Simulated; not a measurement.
**Relaxing AsP in the rocksalt type**

First guess:

```yaml
crystal:
  lattice:
    - [0.00000, 2.33797, 2.33797]
    - [2.33797, 0.00000, 2.33797]
    - [2.33797, 2.33797, 0.00000]
  atoms:
    - { symbol: As, position: [0.00000, 0.00000, 0.00000] }
    - { symbol: P, position: [0.50000, 0.50000, 0.50000] }
```

Computed with an electronic-structure code, DFT, PBE, PAW with the program's default frozen-core files, scalar-relativistic.

Cell and atoms relax within the symmetry of the start on a 12×12×12 k mesh with 0.08 eV Fermi–Dirac smearing.

The start is built from a prototype, known or not as a phase of this compound; the cutoff is 420 eV.

Task: What is the pressure of the first guess?

Result: 58.1 GPa.

Task: What does it relax to?

Result: a = 5.214 Å, b = 5.214 Å, c = 5.214 Å, α = 90.00°, β = 90.00°, γ = 90.00° (conventional cell), 17.71 Å³ per atom:
```
CELL_PARAMETERS angstrom
0.00000 2.60677 2.60677
2.60677 0.00000 2.60677
2.60677 2.60677 0.00000
ATOMIC_POSITIONS crystal
As 0.00000 0.00000 0.00000
P 0.50000 0.50000 0.50000
```

Task: How much energy does the relaxation release?

Result: 659 meV/atom.

Time and hardware: the run behind this (2 atoms in its input) took 8.9 s of wall time on one thread (processor not recorded). The program was a development build.
